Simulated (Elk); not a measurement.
**W (fcc type) with the speed of light scaled**

```
W
1.0
     0.00000    1.97511    1.97511
     1.97511    0.00000    1.97511
     1.97511    1.97511    0.00000
W
1
Direct
  0.00000 0.00000 0.00000
```

This is a prototype cell at a chosen volume, and whether it is the ground state is a separate question.

Level of theory: DFT with LDA, scalar-relativistic, in Elk 11.2.3 (with local patches); a Γ-centred 17×17×17 k mesh, Fermi–Dirac smearing of 0.082 eV, R·Kmax = 7.5, lmax = 8, sphere radii W 2.44 bohr, no spin polarisation. all-electron APW+lo with Dirac cores.

Spin–orbit coupling is left out of the bands (the Dirac cores keep it), which matters for the heavy atoms. Elk's basis wasn't converged run by run.

The speed of light is multiplied by the factor in the first column at a fixed cell: 100 is the non-relativistic limit, and factors under 1 make relativity stronger than in nature. Core levels are depths below the Fermi level (valence top where gapped); d and s states are counted within 12 eV under the Fermi level. The bcc partner has the same volume and radius and a 17×17×17 mesh; energies are extrapolated to zero smearing.

```tsv
c/c0	N(EF), interpolated DOS (states/eV/atom)	W 4s (eV)	W 4p splitting (eV)	centre of filled d (eV)	filled s in the sphere (e)	E(fcc) − E(bcc) (meV/atom)	sphere electrons − Z, W
0.85	1.18	608.4	104.30	-2.47	0.47	486.8	-2.083
1	1.13	561.8	67.95	-2.43	0.41	502.1	-2.052
1.15	?	536.1	48.35	-2.41	?	498.9	-2.030
3	0.93	479.2	6.13	-2.40	0.30	433.3	-1.963
100	?	470.8	0.01	-2.40	0.29	416.2	-1.952
```

Q: What belongs in the row "1.15", column "filled s in the sphere (e)"?

A: 0.37.

Q: Fill in "N(EF), interpolated DOS (states/eV/atom)" for the row "1.15".

A: 1.08.

Q: What belongs in the row "100", column "N(EF), interpolated DOS (states/eV/atom)"?

A: 0.90.

Q: How does the W 4p splitting scale with c?

A: From c/c0 = 0.85 to 3 it falls from 104.30 to 6.13 eV, a power of c^-2.25. First-order theory gives c^−2; the excess comes from higher orders in (Z/c)², which pull the p1/2 state in.

Timing: 10 timed runs behind this needed 32 to 33 s of wall time each (median 32 s), on one thread of Arm Neoverse V1. Launch command: `OMP_NUM_THREADS=1 elk`. The hosts were shared with other jobs.
